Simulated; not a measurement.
# Structures of MnPb3: which is lowest?

Plane-wave DFT with scalar-relativistic PAW potentials, cutoff 420 eV, Γ-centred meshes chosen by cell and gap, Gaussian smearing with energies taken to zero width. Every cell was relaxed (cell and atoms) in a run of its own, within the symmetry of its start. Functional: PBE.

Relaxed structures (starts from databases or built by putting these elements on another compound's sites):
A. Pm-3m, 4 atoms in the computed cell, a = 4.805 Å; sites (symmetry × multiplicity) Mn m-3m × 1, Pb 4/mm.m × 3; start: built
B. Fm-3m, 4 atoms in the computed cell, a = 7.665 Å; sites (symmetry × multiplicity) Mn m-3m × 4, Pb -43m × 8 + m-3m × 4; start: built

Problem. Rank them by energy. Could pressure change the order?

Solution.
| structure | group | E − E(lowest) (meV/atom) | V (Å³/atom) | gap on mesh (eV) |
| --- | --- | --- | --- | --- |
| A | Pm-3m | 0.0 | 27.74 | 0.00 |
| B | Fm-3m | 62 | 28.14 | 0.00 |

A is lowest, 62 meV/atom under B. The lowest is also the densest of these, so pressure wouldn't bring one of the others in at first order. Other structures may lie lower than all of these, and vibrations aren't counted.

Spin-orbit coupling is left out, which matters for the bands of heavy elements. Only parallel moments were tried here. For Tl, Pb and Bi spin-orbit coupling shifts energies too. Magnetic cells started from one order each; another order can shift an energy by tens of meV per atom.

Of two timed runs behind this (PBE cell relaxation; inputs of 4 atoms), the shorter took 70 s of wall time and the longer 90 s, on one thread of Arm Neoverse V1 or Intel Xeon Platinum 8259CL (Skylake/Cascade Lake). Launch command: `dft run input.yaml --threads 1 --pin off --max-ram 2560MiB --backend cpu --events-out ev --progress --plain --runs-dir out`. The hosts were shared, so the times are rough. The program was a development build.
